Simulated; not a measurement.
How far is this TiW3C4 from the hull?

Theory: DFT PBE, scalar-relativistic, plane waves, PAW. All cells share a 420 eV cutoff and Γ-centred k meshes spaced at most about 0.3 Å⁻¹ (about 0.25 or finer for metals, 2π included). No spin polarisation.

Formation energies are uncorrected and refer to the elements' standard structures at the same level.

These are static total energies at zero pressure. Spin–orbit coupling, which can matter for W, is left out. The reference form of C is held partly by dispersion forces, which this level lacks.

The competitors are the elements and 8 reference phases of this chemical system (from databases or known types: Ti2C, Ti3C2, Ti8C5, TiC, TiW, TiWC2, W2C, WC), relaxed at the same level; other known phases may be missing.

The candidate was reached from: Ti and W ordered on tungsten carbide sites.

```cif
data_structure
_symmetry_space_group_name_H-M 'P 1'
_symmetry_Int_Tables_number 1
_cell_length_a 5.8827
_cell_length_b 5.8827
_cell_length_c 2.8230
_cell_angle_alpha 90.000
_cell_angle_beta 90.000
_cell_angle_gamma 120.000
_cell_volume 84.61
loop_
_atom_site_label
_atom_site_type_symbol
_atom_site_fract_x
_atom_site_fract_y
_atom_site_fract_z
_atom_site_occupancy
Ti1 Ti 0.00000 0.00000 0.00000 1
W1 W 0.50151 0.00303 0.00000 1
W2 W 0.50151 0.49849 0.00000 1
W3 W 0.99697 0.49849 0.00000 1
C1 C 0.82965 0.17035 0.50000 1
C2 C 0.82965 0.65930 0.50000 1
C3 C 0.34070 0.17035 0.50000 1
C4 C 0.33333 0.66667 0.50000 1
```

Q: Into what would it decompose?

A: Its formation energy is -0.085 eV/atom. The lowest competing mixture at this composition is this:

| phase | space group | source | share of atoms | ΔE_f (eV/atom) |
| --- | --- | --- | --- | --- |
| TiC | Fm-3m (No. 225) | textbook type | 0.2500 | -0.831 |
| WC | P-6m2 (No. 187) | Materials Project | 0.7500 | -0.145 |

The mixture lies at -0.317 eV/atom, and the candidate lies 0.23 eV/atom above it. The candidate matches no cell in the subsets of the Crystallography Open Database and the Materials Project at hand. The margin is far too high for a likely synthesis.
